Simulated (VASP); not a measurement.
Write the native input for VASP 6.6.1 that does the following.

| Item | Value |
| --- | --- |
| Task | single point |
| Functional | HSE(alpha, omega) |
| Potentials or basis | VASP PAW PBE potentials, release 64 (Cu, O) |
| Cutoff | 520 eV |
| k mesh | 5 × 5 × 3 |
| Occupations | fermi-dirac, width 0.05 eV |
| Spin | no spin polarisation |
| Screening parameter | 0.1 |
| Grid for exact exchange (PRECFOCK) | Fast |
| Further INCAR settings | ALGO = Normal; EDIFF = 1e-06; NBANDS = 25 |

CuO:

```
CELL_PARAMETERS angstrom
3.28802 0.00000 0.00000
-1.64401 2.84751 0.00000
0.00000 0.00000 5.38502
ATOMIC_POSITIONS crystal
Cu 0.66667 0.33333 0.00000
Cu 0.33333 0.66667 0.50000
O 0.66667 0.33333 0.62520
O 0.33333 0.66667 0.12520
```

Measurements of this composition are mostly on another form, of space group No. 15.

The input as run:

POSCAR

```
CuO
1.0
    3.2880244300      0.0000000000      0.0000000000
   -1.6440122100      2.8475126800      0.0000000000
    0.0000000000      0.0000000000      5.3850248600
Cu O
2 2
Direct
    0.6666666667      0.3333333333      0.0000000000
    0.3333333333      0.6666666667      0.5000000000
    0.6666666667      0.3333333333      0.6252000000
    0.3333333333      0.6666666667      0.1252000000
```

INCAR.step1

```
SYSTEM = CuO
PREC     = Accurate       ! precision mode
ENCUT    = 520            ! plane-wave cutoff, eV
EDIFF    = 1E-5           ! SCF threshold, eV
ISMEAR   = -1             ! smearing method
SIGMA    = 0.05           ! smearing width, eV
LREAL    = .FALSE.        ! projectors in reciprocal space
LASPH    = .TRUE.         ! aspherical terms in the spheres
NELM     = 60             ! most SCF steps
ALGO     = Normal         ! electronic algorithm
ISIF     = 2              ! what is computed and relaxed
LWAVE    = .TRUE.         ! write WAVECAR
LCHARG   = .FALSE.        ! write CHGCAR
NBANDS   = 25             ! bands
GGA      = PE             ! functional
```

INCAR.step2

```
SYSTEM = CuO
PREC     = Accurate       ! precision mode
ENCUT    = 520            ! plane-wave cutoff, eV
EDIFF    = 1E-6           ! SCF threshold, eV
ISMEAR   = -1             ! smearing method
SIGMA    = 0.05           ! smearing width, eV
LREAL    = .FALSE.        ! projectors in reciprocal space
LASPH    = .TRUE.         ! aspherical terms in the spheres
NELM     = 60             ! most SCF steps
ALGO     = Normal         ! electronic algorithm
ISIF     = 2              ! what is computed and relaxed
LWAVE    = .FALSE.        ! write WAVECAR
LCHARG   = .FALSE.        ! write CHGCAR
GGA      = PE             ! functional
LHFCALC  = .TRUE.         ! exact exchange
HFSCREEN = 0.1            ! screening, 1/A
AEXX     = 0.25           ! exact-exchange fraction
PRECFOCK = Fast         
NBANDS   = 25             ! bands
ISTART   = 1
```

KPOINTS

```
Automatic mesh
0
G
  5 5 3
  0 0 0
```

Potentials or basis: VASP PAW PBE potentials, release 64 (Cu, O).

Command:

```console
$ cat potpaw_PBE.64/Cu/POTCAR potpaw_PBE.64/O/POTCAR > POTCAR
$ cp INCAR.step1 INCAR
$ mpirun -np 1 vasp_std > vasp.out
$ cp INCAR.step2 INCAR
$ mpirun -np 1 vasp_std > vasp.out
```

Results of the run:

```yaml
Pressure: -12.4 GPa
Largest_force: 0.231 eV/Å
Band_gap_on_the_k_mesh: none (metal or under the smearing width)
```

Caveat: the k mesh is coarse (spacing up to 0.44 Å⁻¹), so the values aren't converged, least of all with exact exchange; the PAW data sets were made with another functional, which shifts forces and pressure a little; the run has no spin polarisation.

Wall time 17 min on 1 thread of Intel(R) Xeon(R) Platinum 8488C (Sapphire Rapids), on a shared host, peak memory 0.26 GiB.
